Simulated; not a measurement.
**Structures of Sn₃Te: which is lowest?**

Plane-wave DFT with scalar-relativistic PAW potentials, cutoff 420 eV, Γ-centred meshes chosen by cell and gap, Gaussian smearing with energies taken to zero width. Every cell was relaxed (cell and atoms) in a run of its own, within the symmetry of its start. Functional: PBE.

Relaxed structures (starts from databases or built by putting these elements on another compound's sites):
A. P4/mmm, 4 atoms in the computed cell, a = 5.412 Å, c = 3.895 Å; sites (symmetry × multiplicity) Sn 4/mmm × 1 + mmm. × 2, Te 4/mmm × 1; start: built
B. P6_3/mmc, 8 atoms in the computed cell, a = 5.307 Å, c = 10.718 Å; sites (symmetry × multiplicity) Sn -6m2 × 2 + 3m. × 4, Te -6m2 × 2; start: built
C. Fm-3m, 4 atoms in the computed cell, a = 7.662 Å; sites (symmetry × multiplicity) Sn -43m × 8 + m-3m × 4, Te m-3m × 4; start: built

Task: Rank them by energy. Could pressure change the order?

Result:
```tsv
structure	group	E − E(lowest) (meV/atom)	V (Å³/atom)	gap on mesh (eV)
A	P4/mmm	0.0	28.52	0.00
C	Fm-3m	54	28.12	0.00
B	P6_3/mmc	166	32.68	0.00
```

A is lowest, 54 meV/atom under C. The two lowest differ in volume by under 3 %, too little for a first-order estimate of what pressure does to that pair (other pairs aren't weighed here); with rigid cells even 3 % in favour of the higher one would need about 10 GPa. Other structures may lie lower than all of these, and vibrations aren't counted.

Spin-orbit coupling is left out, which matters for the bands of heavy elements.

Run times: 3 timed runs behind this (PBE cell relaxation; inputs of 4 to 8 atoms) took 19 s to 7.6 min of wall time each, on one thread of Arm Neoverse V1 or Arm Neoverse V2 (where recorded). Some hosts were shared, and the program was a development build.
